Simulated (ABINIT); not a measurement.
Here is an ABINIT 10.8.3 (patched build) calculation.

Contents of run.abi:

```
# Pseudopotentials
pp_dirpath "./"
pseudos "V.GGA_PBE-JTH.xml, Se.GGA_PBE-JTH.xml"

# Structure
acell 3*1.0
rprim
     6.2729726481     0.0000000000     0.0000000000
     0.0000000000     6.2729726481     0.0000000000
     0.0000000000     0.0000000000     6.2729726481
ntypat 2
znucl 23 34
natom 2
typat 1 2
xred
     0.0000000000     0.0000000000     0.0000000000
     0.5000000000     0.5000000000     0.5000000000

# Plane-wave basis
ecut 408.170794 eV
pawecutdg 30.0
pawxcdev 0

# k points
kptopt 1
ngkpt 6 6 6
nshiftk 1
shiftk 0.0 0.0 0.0

# Exchange and correlation
ixc 11

# Bands and occupations
nband 14
occopt 7
tsmear 0.05 eV

# Spin
nsppol 2
spinat
     0.0000000000     0.0000000000     3.0000000000
     0.0000000000     0.0000000000     0.0000000000

# DFT+U
usepawu 1
lpawu 2 -1
upawu 8.0 0.0 eV
jpawu 0.0 0.0 eV

# SCF cycle
nstep 100
tolvrs 1.0e-9

# Output
iomode 3
prtwf 0
prtden 0
prteig 0
prtebands 0
enunit 1
```

Potentials or basis: JTH PAW PBE v2.0.

Launch:

```bash
$ abinit run.abi > log 2>&1
```

Question: Predict the band gap on the k mesh.

Answer: None (metal or under the smearing width).

Question: What does it give for the site moments?

Answer: V +2.66; Se -0.19 μB.

Question: What does it give for the pressure?

Answer: 4.6 GPa.

Eigenvalues of the final occupation matrices:
| site | spin | trace | eigenvalues |
| --- | --- | --- | --- |
| atom 1 | 1 | 2.73 | 0.34 0.34 0.34 0.85 0.85 |
| atom 1 | 2 | 0.11 | 0.01 0.01 0.03 0.03 0.03 |

The state reached can hang on the start; a lower one may exist.

Timing: the PBE+U single point behind this (2 atoms in its input) took 14 s of wall time on one thread of Intel Xeon 6975P-C (Granite Rapids). The host was shared with other jobs, which can slow a run.
